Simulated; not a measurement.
# RuSb (rocksalt): equation of state

One table from this session's results is given with a row withheld; the runs are named, their logs left out.

Program: an electronic-structure code. Level of theory: DFT r²SCAN, scalar-relativistic, plane waves, PAW. These are calculated values, not measurements.

2 further runs of the same task are left out: 2 that didn't finish. Runs told in other sessions of the task aren't counted.

## The starting structure

Symmetry: Fm-3m, No. 225, cubic system. Conventional cell: a = 5.354 Å, b = 5.354 Å, c = 5.354 Å, α = 90.00°, β = 90.00°, γ = 90.00°. Around Ru (site symmetry m-3m) lie 6 Sb at 2.68 Å. Sb (site symmetry m-3m) has 6 Ru at 2.68 Å in its first shell of neighbours.

Coordinates:

```xyz
2
Lattice="0.0000 2.6772 2.6772 2.6772 0.0000 2.6772 2.6772 2.6772 0.0000" Properties=species:S:1:pos:R:3 pbc="T T T"
Ru    2.6772    2.6772    2.6772
Sb    0.0000    0.0000    0.0000
```

An earlier run at r²SCAN left this cell at 19.188 Å³/atom and -0.13 GPa (12×12×12 mesh).

Volume factors to run: 0.980, 1.020, 0.960, 1.040, 1.070.

The first run:

Input file input.yaml:

```yaml
crystal:
  lattice:
    - [0.0, 2.659189179, 2.659189179]
    - [2.659189179, 0.0, 2.659189179]
    - [2.659189179, 2.659189179, 0.0]
  atoms:
    - { symbol: Ru, position: [0.5, 0.5, 0.5] }
    - { symbol: Sb, position: [0.0, 0.0, 0.0] }
basis:
  ecutwfc: 500
  ecutrho_ratio: 4
kpoints:
  mp_grid: { grid: [12, 12, 12] }
hamiltonian:
  xc: r2scan
scf:
  occupations: { method: gaussian, width: 0.05 }
output:
  forces: true
  stress: true
  eigenvalues: true
```

On the command line:

```sh
dft run input.yaml --threads 2 --pin off --max-ram 2662MiB --backend cpu --events-out ev --progress --plain --runs-dir out
```

Among the steps run: Scaling the volume by 0.980; At 1.020 of the relaxed volume; At 0.960 of the relaxed volume; Scaling the volume by 1.040; Scaling the volume by 1.070.

One of the session's tables, all rows but one given; the rest of the session is left out.

It belongs to the step «The fit». 

| volume (Å³/atom) | energy (meV/atom) | pressure (GPa) |
| --- | --- | --- |
| 18.420 | 14.41 | 6.42 |
| 18.804 | ? | ? |
| 19.188 | 0.00 | -0.13 |
| 19.571 | 3.69 | -2.87 |
| 19.955 | 13.58 | -5.31 |
| 20.531 | 38.55 | -8.47 |

Q: Estimate the row for volume (Å³/atom) = 18.804 from the others.

Worked estimate for «energy (meV/atom)». A straight line through the neighbours (18.420, 14.41) and (19.188, 0.00) gives 14.41 + (0.00 − 14.41) × (18.804 − 18.420) / (19.188 − 18.420) = 7.21; a parabola fitted to 3 rows on both sides gives 3.57.

**Answer.** energy (meV/atom): 3.29; pressure (GPa): 2.95. In «energy (meV/atom)» the line misses by +3.92 and the parabola by +0.28.

Timing: 6 of the runs behind this (r2SCAN single point; inputs of 2 atoms) took 3 to 16 s of wall time each (median 3.2 s), on 2 threads of Arm Neoverse V2. The hosts were shared with other jobs. The program was a development build.
